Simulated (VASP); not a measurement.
A run of VASP 6.6.1 is set up as follows.

Contents of POSCAR:

```
B49N50                                  
1.0
   12.5600000000      0.0000000000      0.0000000000
   -6.2800000000     10.8772790715      0.0000000000
    0.0000000000      0.0000000000      6.6600000000
  N               B             
    50    49
Direct
     0.1369889665495937    0.0630156953348780    0.2500000065395033
     0.0666660167154859    0.1333320092569910    0.7499999966449638
     0.1369885148411720    0.2739769678234342    0.2500000084311702
     0.0665782548111297    0.3333291936653703    0.7499999977669011
     0.1335601453116420    0.4674986045027179    0.2500000012494949
     0.0666018562459613    0.5333107422024254    0.7500000003596869
[... 91 lines left out ...]
     0.8682780957193936    0.9346158452158757    0.2500000024483043
     0.9334776456578673    0.8669552514353606    0.7499999960661241
```

Contents of INCAR.step1:

```
SYSTEM = B49N50
PREC = Accurate
ENCUT = 420
EDIFF = 1E-5
ISMEAR = 0
SIGMA = 0.01
LREAL = .False.
LASPH = .True.
NELM = 100
ALGO = Normal
ISIF = 2
LWAVE = .True.
LCHARG = .False.
ISPIN = 2
MAGMOM = 0.66 0 0.66 0 0 0 0 0 0 0 0 0 0 0 0 0 0 0 0 0 0 0 0 0 0 0 0 0 0 0 0 0 0 0 0 0 0 0 0 0 0.66 0 0 0 0 0 0 0 0 0 0 0 0 0 0 0 0 0 0 0 0 0 0 0 0 0 0 0 0 0 0 0 0 0 0 0 0 0 0 0 0 0 0 0 0 0 0 0 0 0 0 0 0 0 0 0 0 0 0
LORBIT = 11
NUPDOWN = 2
NELECT = 398
ISYM = 0
NCORE = 4
LDMATRIX = .True.
NGYROMAG = 3.0777 13.663
LEFG = .True.
QUAD_EFG = 20.44 0
GGA = PE
```

File INCAR.step2:

```
SYSTEM = B49N50
PREC = Accurate
ENCUT = 420
EDIFF = 1E-6
ISMEAR = 0
SIGMA = 0.01
LREAL = .False.
LASPH = .True.
NELM = 100
ALGO = Normal
ISIF = 2
LWAVE = .False.
LCHARG = .False.
ISPIN = 2
MAGMOM = 0.66 0 0.66 0 0 0 0 0 0 0 0 0 0 0 0 0 0 0 0 0 0 0 0 0 0 0 0 0 0 0 0 0 0 0 0 0 0 0 0 0 0.66 0 0 0 0 0 0 0 0 0 0 0 0 0 0 0 0 0 0 0 0 0 0 0 0 0 0 0 0 0 0 0 0 0 0 0 0 0 0 0 0 0 0 0 0 0 0 0 0 0 0 0 0 0 0 0 0 0 0
LORBIT = 11
NUPDOWN = 2
GGA = PE
LHFCALC = .True.
HFSCREEN = 0.2
PRECFOCK = Fast
LHYPERFINE = .True.
NELECT = 398
ISYM = 0
NCORE = 4
LDMATRIX = .True.
NGYROMAG = 3.0777 13.663
LEFG = .True.
QUAD_EFG = 20.44 0
ISTART = 1
```

The input KPOINTS:

```
Automatic mesh
0
Gamma
  1 1 1
  0 0 0
```

Potentials or basis: VASP PAW PBE potentials, release 64 (N, B).

Run with:

```bash
$ cat potpaw_PBE.64/N/POTCAR potpaw_PBE.64/B/POTCAR > POTCAR
$ cp INCAR.step1 INCAR
$ mpirun -np 8 vasp_std > vasp.out
$ cp INCAR.step2 INCAR
$ mpirun -np 8 vasp_std > vasp.out
```

Problem. Estimate the largest force.

Solution. 0.111 eV/Å.

Forces in eV/Å, atoms in the order of the input:
```
N    0.066 -0.038  0.000
N    0.000 -0.001  0.000
N    0.000  0.075  0.000
N   -0.014  0.014  0.000
N   -0.023 -0.041  0.000
N   -0.010  0.001  0.000
N   -0.031 -0.017  0.000
N   -0.004 -0.010  0.000
N   -0.046  0.001  0.000
N    0.005 -0.018  0.000
N   -0.024  0.039  0.000
N    0.019  0.004  0.000
N   -0.040 -0.022  0.000
N    0.014  0.014  0.000
N    0.023 -0.041  0.000
N    0.000  0.006  0.000
N    0.000  0.008  0.000
N   -0.001 -0.001  0.000
N    0.007 -0.004  0.000
N    0.005 -0.002  0.000
N    0.000  0.034  0.000
N    0.006  0.007  0.000
N    0.000  0.016  0.000
N    0.007  0.004  0.000
N    0.014 -0.007  0.000
N    0.010  0.002  0.000
N    0.031 -0.017  0.000
N    0.001 -0.002  0.000
N   -0.007 -0.003  0.000
N    0.000  0.003  0.000
N    0.024  0.039  0.000
N   -0.006  0.007  0.000
N   -0.001  0.016  0.000
N    0.000  0.002  0.000
N    0.000 -0.001  0.000
N    0.002  0.000  0.000
N    0.013 -0.008  0.000
N    0.004 -0.010  0.000
N    0.046  0.001  0.000
N   -0.005 -0.002  0.000
N   -0.066 -0.038  0.000
N   -0.019  0.004  0.000
N    0.040 -0.022  0.000
N   -0.007  0.004  0.000
N   -0.014 -0.007  0.000
N   -0.002  0.000  0.000
N   -0.013 -0.008  0.000
N    0.000 -0.010  0.000
N    0.000  0.046  0.000
N   -0.005 -0.018  0.000
B   -0.024  0.015  0.000
B   -0.056  0.096  0.000
B    0.000 -0.028  0.000
B    0.052  0.013  0.000
B    0.005 -0.008  0.000
B    0.037  0.038  0.000
B    0.004  0.002  0.000
B    0.055 -0.097  0.000
B   -0.005  0.009  0.000
B    0.111  0.000  0.000
B   -0.010  0.000  0.000
B    0.056  0.096  0.000
B   -0.014 -0.008  0.000
B    0.000  0.004  0.000
B   -0.005 -0.008  0.000
B    0.003  0.003  0.000
B    0.000 -0.002  0.000
B    0.005 -0.003  0.000
B   -0.001  0.001  0.000
B   -0.014 -0.052  0.000
B    0.000 -0.004  0.000
B   -0.004 -0.002  0.000
B   -0.006 -0.007  0.000
B   -0.052  0.013  0.000
B   -0.008 -0.001  0.000
B   -0.003  0.003  0.000
B   -0.004  0.002  0.000
B    0.000 -0.004  0.000
B    0.000  0.001  0.000
B    0.014 -0.052  0.000
B    0.010  0.000  0.000
B    0.000 -0.011  0.000
B    0.006 -0.007  0.000
B   -0.009  0.005  0.000
B    0.000  0.000  0.000
B   -0.037  0.038  0.000
B   -0.004  0.008  0.000
B   -0.005 -0.003  0.000
B    0.005  0.009  0.000
B   -0.111  0.000  0.000
B    0.023  0.015  0.000
B    0.004 -0.002  0.000
B    0.014 -0.008  0.000
B    0.009  0.005  0.000
B    0.008 -0.001  0.000
B    0.000  0.005  0.000
B    0.004  0.008  0.000
B   -0.055 -0.097  0.000
B    0.000  0.016  0.000
```

Caveat: the cell carries a net charge on a neutralising background, which shifts energy and pressure; the PAW data sets were made with another functional, which shifts forces and pressure a little; the total moment is fixed, so each spin has its own Fermi level.

Cost: the VASP run behind this (99 atoms in its input) took 16 min (wall time) on 8 MPI ranks of Intel Xeon Platinum 8488C (Sapphire Rapids). The host was shared, so the time is rough.
